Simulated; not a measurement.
**LaBi: frozen-core PAW against all-electron methods**

```
CELL_PARAMETERS angstrom
0.00000 3.26509 3.46295
3.26509 0.00000 3.46295
3.26509 3.26509 0.00000
ATOMIC_POSITIONS crystal
La 0.00000 0.00000 0.00000
Bi 0.50000 0.50000 0.50000
```

Atoms are numbered in the order listed.

The cell was built from the rocksalt type and relaxed in the same program; it needn't be a known or the stable phase. The listed cell was then made from it by scaling, straining or moving an atom.

No spin–orbit coupling, which matters for the heavy atoms here.

Methods: DFT, PBE, PAW with the program's default frozen-core files, scalar-relativistic; DFT, PBE, all-electron PAW with datasets made for the crystal, scalar-relativistic; DFT, PBE, all-electron LAPW, scalar-relativistic.

For PAW: a Γ-centred 11×11×11 k mesh, Fermi–Dirac smearing of 0.05 eV, cutoff 420 eV, no spin polarisation. The crystal-made all-electron datasets (AE datasets) take a cutoff of 260 eV at this cell. LAPW targets a basis error of 1 meV/atom. The runs share mesh, smearing and spin set-up. Plane-wave (PAW) pressures include the program's estimate of the Pulay term.

Stress and pressure are positive in compression.

The change that made this cell: z strained by +4 % at fixed volume.

No spin–orbit coupling: at heavy atoms the gradients can be off by tens of per cent for that reason.

In a metal, gradients converge slowly with the k mesh: the values move by tens of per cent from one mesh to another, at times in sign, so only the comparison on one mesh counts.

```tsv
quantity	PAW	AE datasets	LAPW
pressure (GPa)	0.46	0.48	0.48
stress xx (GPa)	2.27	2.29	2.29
stress zz (GPa)	-3.15	-3.14	-3.14
field gradient Vzz at La1 (10²¹ V/m²)	6.92	7.05	–
field gradient Vzz at Bi2 (10²¹ V/m²)	15.62	15.52	–
```

PAW's pressure differs from the LAPW value by -0.02 GPa.

Time and hardware: 3 timed runs behind this (inputs of 2 atoms) took 12 to 56 s of wall time each, on one thread (processor not recorded). The program was a development build.
